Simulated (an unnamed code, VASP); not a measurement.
# MgC62: VASP beside the unnamed code

Aim: how closely do two programs agree when they are given the same cell, functional and k mesh? The cell is taken from a series of runs on this material, whose earlier steps may have relaxed, scaled, displaced or heated it; both programs get it as it stands.

Calculated with the unnamed code; plane waves, with VASP 6.6.1 beside it; HSE06.

In doubt: a hybrid run on one k-point (step 3), which bears on gaps, levels and energies.

## Step 1: The starting structure

The cell holds 63 atoms: 62 C and 1 Mg. Its edges and angles: a = 7.121 Å, b = 7.121 Å, c = 7.121 Å, α = 90.0°, β = 90.0°, γ = 90.0°. It derives from C (C (Fd-3m)). Nearest the centre at fractional (0.438, 0.438, 0.562): Mg63 at 0.00 Å, C37 at 2.08 Å, C41 at 2.08 Å, C59 at 2.08 Å, C12 at 2.08 Å, C22 at 2.09 Å, C26 at 2.09 Å, C43 at 2.64 Å.

## Step 2: VASP: single point, HSE06

A single point takes one fixed geometry, so differences don't come from the geometry; what else differs is listed under the comparison.

Lines of VASP's logs that name or quote its potential files are left out.

The run reads the wave functions of an earlier VASP run, which isn't shown here.

File INCAR:

```
SYSTEM = MgC62
PREC = Accurate
ENCUT = 520
EDIFF = 1E-06
NELM = 100
ISMEAR = -1
SIGMA = 0.01
LREAL = Auto
ALGO = Normal
LHFCALC = .TRUE.
AEXX = 0.25
GGA = PE
HFSCREEN = 0.208
LASPH = .TRUE.
NBANDS = 169
ISPIN = 2
MAGMOM = 0 0 0 0 0 0 0 0 0 0 0 0 0 0 0 0 0 0 0 0 0 0 0 0 0 0 0 0 0 0 0 0 0 0 0 0 0 0 0 0 0 0 0 0 0 0 0 0 0 0 0 0 0 0 0 0 0 0 0 0 0 0 0
PRECFOCK = Fast
LORBIT = 11
LWAVE = .FALSE.
LCHARG = .FALSE.
ISIF = 2
NUPDOWN = 0
```

File POSCAR:

```
MgC62
1.0
    7.1205178006      0.0000000000      0.0000000000
    0.0000000000      7.1205178006      0.0000000000
    0.0000000000      0.0000000000      7.1205178006
C Mg
62 1
Direct
    0.0001659886      0.0004845202      0.9996639646
    0.9983753614      0.2492359965      0.2478673800
    0.2489175272      0.9986939934      0.2478674544
    0.2512430405      0.2515616970      0.9989428981
    0.1256833327      0.1260020321      0.1232788785
    0.1239202377      0.3743557086      0.3739168039
    0.3740369201      0.1242391455      0.3739170254
    0.3752362933      0.3755552321      0.1243666660
    0.9983221625      0.9986403984      0.5001936456
    0.0008867648      0.2515615112      0.7485867235
    0.2512429993      0.0012053038      0.7485867069
    0.2373638941      0.2376826681      0.4869374982
    0.1263779359      0.1266964929      0.6226118279
    0.1263778751      0.3775364013      0.8734517884
    0.3772176225      0.1266966174      0.8734517193
    0.9983220575      0.4999544564      0.0015077692
    0.9981180192      0.7493040820      0.2508442835
    0.2487554549      0.5009479402      0.2490837886
    0.2489174787      0.7522808274      0.0014546678
    0.1227053360      0.6260700282      0.1235360341
    0.1227053987      0.8766125161      0.3740781349
    0.3617763537      0.6376217193      0.3625266375
    0.3750320923      0.8766662664      0.1234820974
    0.9992044494      0.4997492675      0.5003989383
    0.9983754723      0.7522808951      0.7509124311
    0.2373639007      0.5132112377      0.7624660114
    0.2487557907      0.7510642288      0.4992001481
    0.1239206289      0.6262313851      0.6257925804
    0.1256831317      0.8768696540      0.8741466774
    0.3740368784      0.6262314891      0.8759092838
    0.3752365599      0.8757816833      0.6245930903
    0.4996360370      0.9986405005      0.0015077190
    0.5006294864      0.2490741253      0.2490839353
    0.7489855235      0.9984364910      0.2508443543
    0.7519623363      0.2492358572      0.0014545987
    0.6257514584      0.1230235866      0.1235359313
    0.6373039637      0.3620944817      0.3625265022
    0.8762941500      0.1230235898      0.3740781662
    0.8763477959      0.3753508039      0.1234819717
    0.4994306942      0.9995232267      0.5003990348
    0.5128921951      0.2376829268      0.7624654612
    0.7519625258      0.9986938047      0.7509123972
    0.7507464384      0.2490738284      0.4992000755
    0.6259129217      0.1242389049      0.6257925308
    0.6259124233      0.3743559208      0.8759088687
    0.8765510176      0.1260018362      0.8741466034
    0.8754629666      0.3755551093      0.6245930098
    0.4994304219      0.4997493168      0.0006250460
    0.4974512486      0.7486095128      0.2515387805
    0.7482910209      0.4977699548      0.2515387828
    0.7489856460      0.7493041422      0.0017118646
    0.6234240252      0.6237428511      0.1260487778
    0.6234240334      0.8740996992      0.3764055971
    0.8737809345      0.6237427887      0.3764056051
    0.8745017302      0.8748204118      0.1253280692
    0.5006294558      0.7510643127      0.7510741641
    0.7507456408      0.5009476945      0.7510739577
    0.7482910039      0.7486094083      0.5023783671
    0.6373034754      0.6376216072      0.6380535455
    0.6257516131      0.8766125958      0.8771246162
    0.8762939470      0.6260702147      0.8771246029
    0.8763478040      0.8766662641      0.6247974446
    0.4373292030      0.4376488080      0.5624966830
```

File KPOINTS:

```
Automatic mesh
0
Gamma
1 1 1
0 0 0
```

The projector-augmented-wave data sets are C and Mg (PBE family, release 64).

Launch:

```console
> export OMP_NUM_THREADS=3
> mpirun -np 1 vasp_gam
```

Numbers of over 12 decimals in the logs are rounded to 6 here.

What it wrote:

```text
[banner, memory and clock lines left out]
running    1 mpi-ranks, on    1 nodes
[...]
Offloading initialized ...    1 GPUs detected
[...]
LDA part: xc-table for (Slater+PW92), standard interpolation
 found WAVECAR, reading the header
 POSCAR, INCAR and KPOINTS ok, starting setup
[...]
reading WAVECAR
 the WAVECAR file was read successfully
 initial charge from wavefunction
 entering main loop
       N       E                     dE             d eps       ncg     rms          rms(c)
DAV:   1    -0.642158308929E+03   -0.64216E+03   -0.82222E+00   712   0.763E+00    0.407E+00
DAV:   2    -0.642172790952E+03   -0.14482E-01   -0.11767E-01   792   0.822E-01    0.245E+00
DAV:   3    -0.642153739013E+03    0.19052E-01   -0.15053E-02   776   0.303E-01    0.134E+00
DAV:   4    -0.642148483563E+03    0.52555E-02   -0.48321E-03   768   0.177E-01    0.707E-01
[...]
DAV:   9    -0.642146594995E+03    0.78746E-05   -0.11764E-05   752   0.805E-03    0.316E-02
DAV:  10    -0.642146592947E+03    0.20475E-05   -0.14507E-06   480   0.433E-03    0.182E-02
DAV:  11    -0.642146592870E+03    0.77465E-07   -0.24424E-06   440   0.352E-03
   1 F= -.64214659E+03 E0= -.64214659E+03  d E =-.187860E-14  mag=     0.0000
```

Parts of OUTCAR (step 2):

```text
  FREE ENERGIE OF THE ION-ELECTRON SYSTEM (eV)
  ---------------------------------------------------
  free  energy   TOTEN  =      -642.1465928699 eV

  energy  without entropy=     -642.1465928699  energy(sigma->0) =     -642.14659287

 magnetization (x)
# of ion       s       p       d       tot
------------------------------------------
    1        0.000   0.000   0.000   0.000
    2        0.000   0.000   0.000   0.000
    3        0.000   0.000   0.000   0.000
    4        0.000   0.000   0.000   0.000
    5       -0.000  -0.000   0.000  -0.000
    6       -0.000   0.000   0.000   0.000
    7       -0.000   0.000   0.000   0.000
    8       -0.000  -0.000   0.000  -0.000
    9        0.000   0.000   0.000   0.000
   10        0.000   0.000   0.000   0.000
   11        0.000   0.000   0.000   0.000
   12        0.000   0.000   0.000   0.000
   13       -0.000  -0.000   0.000  -0.000
[...]
--------------------------------------------------
tot          0.000   0.000  -0.000   0.000

[... 1 further part left out ...]
```

The run ends at a pressure of 3.39 GPa, with forces up to 0.25 eV/Å.

## Step 3: unnamed code: single point, HSE06

The unnamed code runs on its default PAW (the set named soft_2) files.

The same cell, functional, mesh and smearing now go to the unnamed code.

File input.yaml:

```yaml
crystal:
  lattice:
    - [7.1205178, 0.0, 0.0]
    - [0.0, 7.1205178, 0.0]
    - [0.0, 0.0, 7.1205178]
  atoms:
    - { symbol: C, position: [0.00016598859, 0.00048452017, -0.00033603538] }
    - { symbol: C, position: [-0.0016246386, 0.24923599647, 0.24786738] }
    - { symbol: C, position: [0.24891752722, -0.00130600657, 0.24786745441] }
    - { symbol: C, position: [0.2512430405, 0.25156169696, -0.00105710186] }
    - { symbol: C, position: [0.12568333275, 0.12600203206, 0.12327887852] }
    - { symbol: C, position: [0.12392023775, 0.37435570865, 0.37391680388] }
    - { symbol: C, position: [0.37403692005, 0.12423914554, 0.37391702536] }
    - { symbol: C, position: [0.37523629325, 0.37555523214, 0.12436666602] }
    - { symbol: C, position: [-0.00167783746, -0.00135960158, 0.50019364565] }
    - { symbol: C, position: [0.00088676476, 0.25156151119, 0.74858672346] }
    - { symbol: C, position: [0.25124299933, 0.00120530384, 0.74858670694] }
    - { symbol: C, position: [0.23736389411, 0.23768266808, 0.48693749816] }
    - { symbol: C, position: [0.12637793588, 0.12669649292, 0.6226118279] }
    - { symbol: C, position: [0.12637787506, 0.37753640126, 0.87345178844] }
    - { symbol: C, position: [0.37721762248, 0.12669661741, 0.87345171926] }
    - { symbol: C, position: [-0.00167794252, 0.49995445635, 0.00150776918] }
    - { symbol: C, position: [-0.00188198077, 0.74930408204, 0.25084428348] }
    - { symbol: C, position: [0.24875545489, 0.50094794017, 0.24908378858] }
    - { symbol: C, position: [0.24891747869, 0.75228082737, 0.00145466782] }
    - { symbol: C, position: [0.12270533598, 0.62607002816, 0.1235360341] }
    - { symbol: C, position: [0.12270539871, 0.87661251607, 0.37407813494] }
    - { symbol: C, position: [0.36177635371, 0.63762171932, 0.36252663748] }
    - { symbol: C, position: [0.37503209231, 0.8766662664, 0.12348209742] }
    - { symbol: C, position: [-0.00079555058, 0.4997492675, 0.50039893827] }
    - { symbol: C, position: [-0.0016245277, 0.75228089509, 0.7509124311] }
    - { symbol: C, position: [0.23736390068, 0.5132112377, 0.76246601144] }
    - { symbol: C, position: [0.2487557907, 0.75106422879, 0.49920014809] }
    - { symbol: C, position: [0.12392062889, 0.62623138506, 0.62579258043] }
    - { symbol: C, position: [0.12568313174, 0.87686965401, 0.87414667741] }
    - { symbol: C, position: [0.37403687844, 0.62623148913, 0.87590928379] }
    - { symbol: C, position: [0.3752365599, 0.87578168335, 0.62459309033] }
    - { symbol: C, position: [0.49963603697, -0.00135949947, 0.00150771904] }
    - { symbol: C, position: [0.50062948644, 0.24907412527, 0.2490839353] }
    - { symbol: C, position: [0.74898552353, -0.00156350898, 0.25084435427] }
    - { symbol: C, position: [0.75196233629, 0.24923585722, 0.00145459872] }
    - { symbol: C, position: [0.62575145844, 0.12302358659, 0.12353593133] }
    - { symbol: C, position: [0.63730396368, 0.3620944817, 0.36252650225] }
    - { symbol: C, position: [0.87629414996, 0.12302358982, 0.37407816624] }
    - { symbol: C, position: [0.87634779589, 0.37535080387, 0.12348197172] }
    - { symbol: C, position: [0.49943069422, -0.00047677335, 0.50039903482] }
    - { symbol: C, position: [0.51289219507, 0.2376829268, 0.76246546123] }
    - { symbol: C, position: [0.75196252577, -0.00130619531, 0.75091239717] }
    - { symbol: C, position: [0.75074643843, 0.24907382842, 0.4992000755] }
    - { symbol: C, position: [0.62591292171, 0.12423890488, 0.62579253079] }
    - { symbol: C, position: [0.62591242328, 0.37435592077, 0.87590886872] }
    - { symbol: C, position: [0.87655101764, 0.12600183616, 0.87414660336] }
    - { symbol: C, position: [0.87546296662, 0.37555510931, 0.62459300983] }
    - { symbol: C, position: [0.49943042186, 0.4997493168, 0.00062504597] }
    - { symbol: C, position: [0.49745124863, 0.74860951278, 0.25153878051] }
    - { symbol: C, position: [0.74829102094, 0.49776995484, 0.25153878277] }
    - { symbol: C, position: [0.74898564605, 0.74930414219, 0.00171186462] }
    - { symbol: C, position: [0.6234240252, 0.62374285111, 0.12604877775] }
    - { symbol: C, position: [0.62342403337, 0.87409969922, 0.37640559713] }
    - { symbol: C, position: [0.87378093454, 0.62374278874, 0.37640560513] }
    - { symbol: C, position: [0.87450173015, 0.87482041185, 0.12532806925] }
    - { symbol: C, position: [0.50062945578, 0.75106431268, 0.75107416412] }
    - { symbol: C, position: [0.75074564079, 0.50094769446, 0.75107395772] }
    - { symbol: C, position: [0.74829100392, 0.74860940831, 0.50237836706] }
    - { symbol: C, position: [0.63730347539, 0.63762160723, 0.63805354549] }
    - { symbol: C, position: [0.62575161309, 0.87661259585, 0.87712461619] }
    - { symbol: C, position: [0.87629394699, 0.62607021469, 0.87712460288] }
    - { symbol: C, position: [0.87634780404, 0.8766662641, 0.62479744457] }
    - { symbol: Mg, position: [0.43732920296, 0.43764880804, 0.562496683] }
  host:
    repeats: [2, 2, 2]
    atoms:
      - { symbol: C, position: [0.0, 0.0, 0.0] }
      - { symbol: C, position: [0.0, 0.5, 0.5] }
      # ... 6 more atoms of the perfect host
basis:
  ecutwfc: 420
  xc_grid: 2
hamiltonian:
  xc: hse06
kpoints:
  mp_grid: { grid: [1, 1, 1] }
magnetization:
  spin_polarized: true
  initial_magnetization: 0
  spin_locking: { lock_magnetization: hard }
scf:
  occupations: { method: fermi_dirac, width: 0.01 }
  max_iter: 100
  n_extra_bands: 16
  lower_state_search: "off"
output:
  forces: true
  eigenvalues: true
checkpoint:
  read: "../exc.ground.q0.run"
  write: "../exc0_q0.hse06.e0.run"
  compress: false
  write_wavefunctions: true
  write_every: 100000
```

Launch:

```console
> dft run input.yaml --threads 4 --pin off --max-ram 14131MiB --backend cpu --events-out ev --progress --plain --runs-dir out
```

What it wrote:

```text
Warning: the atoms were moved onto the symmetric positions of the space group found under crystal.symmetry.tolerance 1.0e-5 (fractional; no operation is sought that the atoms, as they stand in a round, miss by more than twice it, and no atom is moved by as much as it), and the run uses the moved positions. Before a round's move an operation carried an atom to 8.73e-5 Å from where it should land, the largest such dist [...]
[...]
hybrid SCF converged: 2 outer / 12 inner (+5 warm-up), last move |dexx| = 9.27e-7 eV, tail = 1.14e-8 eV
Magnetization: 0.0000 μB (129.0000 up, 129.0000 down)
Absolute magnetization: 0.0000 μB (∫|ρ↑−ρ↓|)
Spin contamination: 0.0000 ħ² per cell (⟨S²⟩ above its minimum at these occupations)
Per-site moments (μB) at R_I (Å): [(0.0, 0.635347), (0.0, 0.631790), (0.0, 0.631790), (0.0, 0.633239), (0.0, 0.635347), (0.0, 0.618370), (0.0, 0.618370), (0.0, 0.631059), (0.0, 0.625023), (0.0, 0.633239), (0.0, 0.633239), (0.0, 0.609384), (0.0, 0.609384), (0.0, 0.609384), (0.0, 0.609384), (0.0, 0.625023), (0.0, 0.635347), (0.0, 0.618370), (0.0, 0.631790), (0.0, 0.631790), (0.0, 0.631790), (0.0, 0.609384), (0.0, 0.625 [...]
Free energy (F): -17465.157613 eV
Frozen-core exchange: fock
Harris-Foulkes:  -17465.157613 eV  (|F-HF|=8.73e-10)
Internal energy: -17465.157613 eV  (E = F + TS)
E sigma→0 (E₀):  -17465.157613 eV
Fermi energy:    14.279922 (↑ 14.279922, ↓ 14.279922) eV
--- Per-component energies (eV) ---
  E_band       = 420.136622
  E_kinetic    = 5820.735467
  E_local      = -5169.190269  (includes V_loc(G=0)·N_el)
  E_nonlocal   = 1720.787991
  E_hartree    = 1335.001962
  E_xc         = -2475.433392
  E_vxc        = -3043.042045  (∫ρ·V_xc dr)
  E_exx        = -619.600688  (= α·E_x^exact, valence–valence)
  E_paw        = -6403.003131  (= ΣΔE_a)
  E_vpaw       = -339.957754  (= ΣTr[D̂ρ^β])
  E_aug_tail   = 0.000497  (compensation charges beyond the density's cutoff)
  E_ewald      = -11673.353638
  E_core_change = -1.102412  (= ΣΔE_core)
  E_smearing   = -0.000000  (= −TS)
  E_closure    = 0.000000  (closes the sum)
  Σ components = -17465.157613   (vs F -17465.157613, Δ=3.64e-12)
--- Forces (eV/Å), atoms counted from 1 ---
  atom   1  C     -0.02157912    -0.02157912     0.02157912
  atom   2  C     -0.06285691    -0.06709848     0.06990690
  atom   3  C     -0.06709848    -0.06285691     0.06990690
  atom   4  C      0.02391253     0.02391253     0.06497202
  atom   5  C      0.03736019     0.03736019     0.00565884
  atom   6  C      0.06384911     0.07775883    -0.06280973
  atom   7  C      0.07775883     0.06384911    -0.06280973
  atom   8  C     -0.03139760    -0.03139760    -0.05829696
  atom   9  C     -0.12710437    -0.12710437    -0.05308184
  atom  10  C     -0.06497202     0.02391253    -0.02391253
  atom  11  C      0.02391253    -0.06497202    -0.02391253
  atom  12  C     -0.12584098    -0.12584098    -0.16872920
  atom  13  C      0.16240468     0.16240468     0.05869558
  atom  14  C      0.16240468    -0.05869558    -0.16240468
  atom  15  C     -0.05869558     0.16240468    -0.16240468
  atom  16  C     -0.12710437     0.05308184     0.12710437
  atom  17  C      0.00565884    -0.03736019     0.03736019
  atom  18  C     -0.06280973    -0.07775883     0.06384911
  atom  19  C     -0.06709848    -0.06990690     0.06285691
  atom  20  C      0.06990690     0.06709848    -0.06285691
  atom  21  C      0.06990690     0.06285691    -0.06709848
  atom  22  C     -0.16872920     0.12584098    -0.12584098
  atom  23  C     -0.05308184     0.12710437    -0.12710437
  atom  24  C     -0.05829696     0.03139760    -0.03139760
[...]
atom  56  C     -0.07775883    -0.06384911     0.06280973
  atom  57  C     -0.06384911    -0.07775883     0.06280973
  atom  58  C     -0.16240468    -0.16240468    -0.05869558
  atom  59  C      0.12584098     0.12584098     0.16872920
  atom  60  C      0.06709848     0.06285691    -0.06990690
  atom  61  C      0.06285691     0.06709848    -0.06990690
  atom  62  C      0.12710437     0.12710437     0.05308184
  atom  63  Mg    -0.00000000     0.00000000    -0.00000000
  max |Σ_I F_I| component: 1.39e-16 eV/Å
--- Band table (eV) ---
  k-point 0 ↑: bands = ["-65.2104", "-30.1571", "-30.1571", "-30.0325", "-10.8785", "-8.5425", "-8.5425", "-8.5339", "-8.5339", "-8.2394", "-7.9065", "-6.2495", "-6.2495", "-6.1762", "-6.1624", "-6.1624", "-6.1481", "-6.1481", "-5.9664", "-5.8936", "-5.8936", "-5.6267", "-5.2680", "-4.6701", "-4.6701", "-4.4136", "-3.0028", "-1.9993", "-1.9786", "-1.8826", "-1.8826", "-1.3916", "-1.3916", "-1.3804", "-1.3804", "-1.33 [...]
  k-point 0 ↓: bands = ["-65.2104", "-30.1571", "-30.1571", "-30.0325", "-10.8785", "-8.5425", "-8.5425", "-8.5339", "-8.5339", "-8.2394", "-7.9065", "-6.2495", "-6.2495", "-6.1762", "-6.1624", "-6.1624", "-6.1481", "-6.1481", "-5.9664", "-5.8936", "-5.8936", "-5.6267", "-5.2680", "-4.6701", "-4.6701", "-4.4136", "-3.0028", "-1.9993", "-1.9786", "-1.8826", "-1.8826", "-1.3916", "-1.3916", "-1.3804", "-1.3804", "-1.33 [...]
```

The job ended after 34 s (4 threads of Arm Neoverse V1, shared host; peak memory 1 GiB).

## Step 4: Comparison

Known differences besides the potentials themselves: exact exchange at q = 0 is treated differently, which shows on coarse meshes; VASP keeps PBE cores, the unnamed code makes them for the functional; the data sets hold 258 valence electrons in the unnamed code (on its default PAW (the set named soft_2) files) and 250 in VASP; the cutoff is 420 eV in the unnamed code and 520 eV in VASP (PREC = Accurate, projectors in real space); VASP takes a coarser grid for exact exchange (PRECFOCK = Fast). Total energies have different zeros and are not compared.

Forces on 10 of the 63 atoms, those with the largest forces and the largest differences (eV/Å; atoms numbered as in POSCAR):

| atom | unnamed code x, y, z | VASP x, y, z |
| --- | --- | --- |
| C12 | -0.126, -0.126, -0.169 | -0.131, -0.131, -0.163 |
| C15 | -0.059, 0.162, -0.162 | -0.067, 0.155, -0.155 |
| C18 | -0.063, -0.078, 0.064 | -0.065, -0.095, 0.060 |
| C22 | -0.169, 0.126, -0.126 | -0.168, 0.134, -0.134 |
| C26 | -0.126, 0.169, 0.126 | -0.131, 0.163, 0.131 |
| C33 | -0.078, -0.063, 0.064 | -0.095, -0.065, 0.060 |
| C37 | 0.126, -0.169, -0.126 | 0.134, -0.168, -0.134 |
| C41 | 0.169, -0.126, 0.126 | 0.163, -0.131, 0.131 |
| C43 | -0.064, -0.063, 0.078 | -0.060, -0.065, 0.095 |
| C59 | 0.126, 0.126, 0.169 | 0.134, 0.134, 0.168 |

The forces differ by 6.1 meV/Å r.m.s., which is 7.3 % of the r.m.s. force of 0.084 eV/Å (both taken over all components).

## Step 5: What came out

| Item | Value |
| --- | --- |
| r.m.s. force difference (single point, HSE06) | 6.1 meV/Å |

What this shows: The r.m.s. force difference is 6.1 meV/Å (single point, HSE06), within the 12 meV/Å picked in this series as the mark of a large difference. The data sets hold unlike numbers of valence electrons (258 in the unnamed code and 250 in VASP), so part of the differences may come from the potentials. VASP runs on this material, other cells and data sets included, that failed, so that no pair exists: orbitals, PBE (crashed). Such differences can come from data sets, numerical settings and the points named under the comparisons, not from the functional's error against experiment.

[Lines on the potential files, build, host, timing and source positions are cut from VASP's logs without a mark.]

[Logs are printed without paths, hosts, clocks, repeated set-up lines and the standing remarks that a program may print on its own settings, such as how far it seeks lower states.]

[Hosts, paths, dates, database ids (printed as entryN), source tags and the programs' standing remarks are cut or masked in the printed files.]

[VASP runs that did not converge can be left out without a line of their own.]
